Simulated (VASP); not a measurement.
Set up this calculation in VASP 6.6.1, as the native input.

| Item | Value |
| --- | --- |
| Task | single point |
| Functional | HSE06 |
| Potentials or basis | VASP PAW PBE potentials, release 64 (Ag, Br) |
| Cutoff | 520 eV |
| k mesh | 4 × 4 × 4 |
| Occupations | fermi-dirac, width 0.02 eV |
| Spin | no spin polarisation |
| Dipole correction | no |
| Exchange at q = 0 | truncated |
| Grid for exact exchange (PRECFOCK) | Normal |
| Screening parameter | 0.2079 1/A |
| Further INCAR settings | ALGO = Normal; EDIFF = 1e-06; NBANDS = 16 |

AgBr:

```xyz
2
Lattice="3.5657 0.0000 0.0000 0.0000 3.5657 0.0000 0.0000 0.0000 3.5657" Properties=species:S:1:pos:R:3 pbc="T T T"
Ag    0.0000    0.0000    0.0000
Br    1.7828    1.7828    1.7828
```

The cell was built by a generator and needn't be a form met in nature.

One way to write it, as run:

POSCAR

```
AgBr
1.0
    3.5656682009      0.0000000000      0.0000000000
    0.0000000000      3.5656682009      0.0000000000
    0.0000000000      0.0000000000      3.5656682009
Ag Br
1 1
Direct
    0.0000000000      0.0000000000      0.0000000000
    0.5000000000      0.5000000000      0.5000000000
```

INCAR.step1

```
SYSTEM = AgBr
  ALGO = Normal
  EDIFF = 1E-5
  ENCUT = 520
  GGA = PE
  ISIF = 2
  ISMEAR = -1
  LASPH = .True.
  LCHARG = .False.
  LREAL = .False.
  LWAVE = .True.
  NBANDS = 16
  NELM = 100
  PREC = Accurate
  SIGMA = 0.02
```

INCAR.step2

```
SYSTEM = AgBr
  ALGO = Normal
  EDIFF = 1E-6
  ENCUT = 520
  GGA = PE
  HFSCREEN = 0.2079
  ISIF = 2
  ISMEAR = -1
  ISTART = 1
  LASPH = .True.
  LCHARG = .False.
  LHFCALC = .True.
  LREAL = .False.
  LWAVE = .False.
  NBANDS = 16
  NELM = 100
  PREC = Accurate
  PRECFOCK = Normal
  SIGMA = 0.02
```

KPOINTS

```
k-points
0
Gamma
  4 4 4
  0 0 0
```

Potentials or basis: VASP PAW PBE potentials, release 64 (Ag, Br).

Launch:

```console
$ cat potpaw_PBE.64/Ag/POTCAR potpaw_PBE.64/Br/POTCAR > POTCAR
$ cp INCAR.step1 INCAR
$ mpirun -np 1 vasp_std > vasp.out
$ cp INCAR.step2 INCAR
$ mpirun -np 1 vasp_std > vasp.out
```

Results of the run:

| Property | Result |
| --- | --- |
| Pressure | 1.1 GPa |
| Band gap on the k mesh | 1.31 eV, indirect (least direct gap 2.68 eV) |

Caveat: the k mesh is coarse (spacing up to 0.44 Å⁻¹), so the values aren't converged, least of all with exact exchange; the PAW data sets were made with another functional, which shifts forces and pressure a little.

Run time: 4.5 min on 1 thread of Intel(R) Xeon(R) Platinum 8488C (Sapphire Rapids), with other jobs on the host, peak memory 0.26 GiB.
